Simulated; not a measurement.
## What a trial cell of Cd₃Br relaxes into

These are results of an electronic-structure code, DFT PBE, scalar-relativistic, plane waves, PAW, not measurements. Cutoff 420 eV, Γ-centred k mesh, Gaussian smearing, no spin polarisation in the final step.

The start puts Cd₃Br on the anti-AlF3 structure type (R-3c, No. 167), with Br in place of Al, Cd in place of F, at a guessed volume.

```xyz
8
Lattice="3.3610 1.9405 5.6561 -3.3610 1.9405 5.6561 0.0000 -3.8809 5.6561" Properties=species:S:1:pos:R:3 pbc="T T T"
Cd   -0.4873   -1.9405    7.0702
Cd    1.9242    0.5482    7.0702
Cd   -1.4368    1.3923    7.0702
Cd    0.4873    1.9405    9.8982
Cd   -1.9242   -0.5482    9.8982
Cd    1.4368   -1.3923    9.8982
Br    0.0000    0.0000    8.4842
Br    0.0000    0.0000    0.0000
```

Cell and atoms relax at zero pressure; the relaxation can't lower the symmetry of the start. After a coarse first stage the cell is made exact in the group found at 0.06 Å.

Formation energies are uncorrected and refer to the elements' standard structures at the same level.

(1) Describe the relaxed structure.

(2) What are its volume, energy, density and gap?

Answers

(1) It keeps R-3c (No. 167), but not the shape of the type it started on. Conventional cell: a = 7.509 Å, c = 13.698 Å. Cd is coordinated by 4 Cd at 3.04–3.16 Å, 2 Br at 3.16 Å, 4 Cd at 3.73 Å and 2 Br at 3.85 Å; Br is coordinated by 6 Cd at 3.16 Å and 6 Cd at 3.85 Å.

Space group R-3c:H (No. 167). a = 7.509 Å, b = 7.509 Å, c = 13.698 Å, α = 90.00°, β = 90.00°, γ = 120.00°
| atom | site | symmetry | x | y | z |
| --- | --- | --- | --- | --- | --- |
| Cd | 18e | .2 | 0.5672 | 0.6667 | 0.4167 |
| Br | 6b | -3. | 0.3333 | 0.6667 | 0.1667 |

(2) The volume per atom is 27.87 Å³, the density is 6.21 g/cm³ and the energy over the elements is -0.10 eV/atom. The gap on the 6×6×6 mesh is 0 eV (a metal).

The final run used a 6×6×6 mesh on its 8-atom cell and 0.10 eV smearing. For metals, differences of a few meV/atom aren't resolved. A structure relaxed within its symmetry needn't be a true minimum.

Cost: 3 runs of about 2 core-minutes in all, on Intel Xeon 6975P-C (Granite Rapids) (shared hosts).